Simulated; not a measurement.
# Zn3Se2S: the cost of one run

Program: an electronic-structure code. Level of theory: DFT PBE, scalar-relativistic, plane waves, PAW. These are calculated values, not measurements.

## 1. The structure to begin with

The structure is orthorhombic, space group Cmc2_1 (No. 36). The conventional cell has a = 11.943 Å, b = 6.890 Å, c = 6.527 Å, α = 90.00°, β = 90.00°, γ = 90.00°. Zn (site symmetry 1) is surrounded by 1 S at 2.36 Å and 3 Se at 2.48 Å. Around Zn (site symmetry m) lie 2 S at 2.37 Å and 2 Se at 2.48 Å. Se (site symmetry 1) is surrounded by 4 Zn at 2.48 Å. S (site symmetry m) is surrounded by 4 Zn at 2.36 to 2.37 Å.

Coordinates:

```xyz
12
Lattice="5.9713 -3.4450 0.0000 5.9713 3.4450 0.0000 0.0000 0.0000 6.5275" Properties=species:S:1:pos:R:3 pbc="T T T"
Zn    4.0513    1.1915    3.2614
Zn    5.9713   -2.3736    3.3718
Zn    7.8913    1.1915    3.2614
Zn    4.0513   -1.1915    6.5251
Zn    5.9713    2.3736    0.1081
Zn    7.8913   -1.1915    6.5251
Se    4.0021    1.1597    5.7409
Se    7.9404    1.1597    5.7409
Se    4.0021   -1.1597    2.4772
Se    7.9404   -1.1597    2.4772
S     5.9713   -2.3251    5.7451
S     5.9713    2.3251    2.4813
```

The start is the relaxed end of an invented cell (made as: elements ordered on the sites of the ZnS type, S/Se on S (Cmc2_1, No. 36)), taken up again for a closer look.

## 2. Probe: one point on a coarse mesh

The input, input.yaml:

```yaml
crystal:
  lattice:
    - [5.9712693, -3.4450322, 0.0]
    - [5.9712693, 3.4450322, 0.0]
    - [0.0, 0.0, 6.5274593]
  atoms:
    - { symbol: Zn, position: [0.166306, 0.512154, 0.499646] }
    - { symbol: Zn, position: [0.844501, 0.155499, 0.516559] }
    - { symbol: Zn, position: [0.487846, 0.833694, 0.499646] }
    - { symbol: Zn, position: [0.512154, 0.166306, 0.999646] }
    - { symbol: Zn, position: [0.155499, 0.844501, 0.016559] }
    - { symbol: Zn, position: [0.833694, 0.487846, 0.999646] }
    - { symbol: Se, position: [0.166794, 0.503436, 0.879505] }
    - { symbol: Se, position: [0.496564, 0.833206, 0.879505] }
    - { symbol: Se, position: [0.503436, 0.166794, 0.379505] }
    - { symbol: Se, position: [0.833206, 0.496564, 0.379505] }
    - { symbol: S, position: [0.837461, 0.162539, 0.880139] }
    - { symbol: S, position: [0.162539, 0.837461, 0.380139] }
basis:
  ecutwfc: 420
kpoints:
  mp_grid: { grid: [4, 4, 4] }
hamiltonian:
  xc: pbe
scf:
  occupations: { method: gaussian, width: 0.1 }
  lower_state_search: "off"
output:
  forces: true
  stress: true
  eigenvalues: true
```

Launch:

```sh
$ dft run input.yaml --threads 4 --pin off --max-ram 8192MiB --backend cpu --events-out ev --progress --plain --runs-dir out
```

**Question.** How long does this run take on 4 threads of Arm Neoverse V2, shared host, and how much memory does it need?

About 10 s, with a peak of 0.96 GiB.
